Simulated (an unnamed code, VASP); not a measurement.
# Two plane-wave programs on SiC

```
Si C
1.0
     2.75893    0.00000    0.00000
    -1.37947    2.38931    0.00000
     0.00000    0.00000    4.24916
Si C
1 1
Cartesian
  0.0000 1.5929 0.0000
  1.3795 0.7964 2.1246
```

Alike in both runs: task relaxation of cell and atoms; functional PBE; k mesh 6 × 6 × 4; occupations gaussian, width 0.1 eV; no spin polarisation.

|  | VASP | unnamed code |
| --- | --- | --- |
| version | VASP 6.6.1 | unnamed code |
| potentials or method | VASP PAW PBE potentials, release 64 (Si, C) | scalar-relativistic, plane waves, PAW |
| plane-wave cutoff (eV) | 600 | 420 |
| valence electrons in the cell | 8 | 8 |

The unnamed code gave:

```
gap on the k mesh at the Fermi level, each at its own relaxed structure (eV) : none
relaxed volume (Å³/atom)                                                     : 9.13
relaxed cell length with the largest relative difference (Å)                 : 2.497
energy change over the relaxation (meV/atom)                                 : -1578
```

Task: Which values does VASP return?

Result: gap on the k mesh at the Fermi level, each at its own relaxed structure (eV): none; relaxed volume (Å³/atom): 9.12; relaxed cell length with the largest relative difference (Å): 2.495; energy change over the relaxation (meV/atom): -1575.

A gap of «none» marks a metal or a gap that the smearing closes.

Caveats: the k mesh is coarse (spacing up to 0.44 Å⁻¹), so the values aren't converged; the volume moved by over 15 % (VASP).

Run times:

|  | VASP | unnamed code |
| --- | --- | --- |
| wall time | not given | 14 s |
| run on | 1 core | 1 thread |
| processor | Intel Xeon Platinum 8488C (Sapphire Rapids) | Intel Xeon at 2.7 GHz |
| launch command | `mpirun -np 1 vasp_std > vasp.out` | `dft run input.yaml --threads 1 --pin off --max-ram 2560MiB --backend cpu --events-out ev --progress --plain --runs-dir out` |

Each run was timed once on a shared host, so it is rough. The unnamed code's time covers its whole relaxation, of 15 steps. The unnamed code was a development build.
